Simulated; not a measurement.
The numbers come from plane-wave PAW DFT: r2SCAN, no spin polarisation, 500 eV, 5×5×5 Γ-centred k points, fermi-dirac occupations (width 0.0121 eV). Nothing was relaxed.

Computed maps in the lattice plane spanned by b (left to right, 6.47 Å, 20 points from zero) and c (bottom to top, 6.47 Å, 20 points from zero), 90° apart, at height 0.373 along a. The fields are smooth PAW ones with compensation charges, not the true ones near nuclei.

Valence density. Digits on a logarithmic scale: 0 up to 0.03 e/Å³, each further digit a factor of 1.6, 9 from 1.3 e/Å³ up:
```
79999766688875432345
89999876667765432246
89999865555555432246
79999764444444322245
67887653333343322235
56766532223333322335
56654432223333323345
76654444444333333456
88655556655433334568
98755678876543334578
88666799997543234578
76667899998642234567
55556899998642234555
44446799997542223444
33335678876532223343
32223566765533223333
32223445665543323333
44444445667654333333
55665555688865433334
67887655789875433345
```

**Question.** The cell is Te2Rh. Which atoms lie within 0.2 Å of this plane, and where (fractions of b and c)?

**Answer.** Te at (0.37, 0.37), Te at (0.13, 0.87). The whole cell:
```
Te Rh
1.0
     6.47331    0.00000    0.00000
     0.00000    6.47331    0.00000
     0.00000    0.00000    6.47331
Te Rh
8 4
Direct
  0.37290 0.37290 0.37290
  0.12710 0.62710 0.87290
  0.87290 0.12710 0.62710
  0.62710 0.87290 0.12710
  0.62710 0.62710 0.62710
  0.87290 0.37290 0.12710
  0.12710 0.87290 0.37290
  0.37290 0.12710 0.87290
  0.00000 0.00000 0.00000
  0.50000 0.00000 0.50000
  0.50000 0.50000 0.00000
  0.00000 0.50000 0.50000
```

Origin: a known structure type with other elements, at an estimated volume, so it need not be a known compound.

The run behind this (12 atoms in its input) took 2.3 min of wall time on one thread (processor not recorded). The program was a development build.
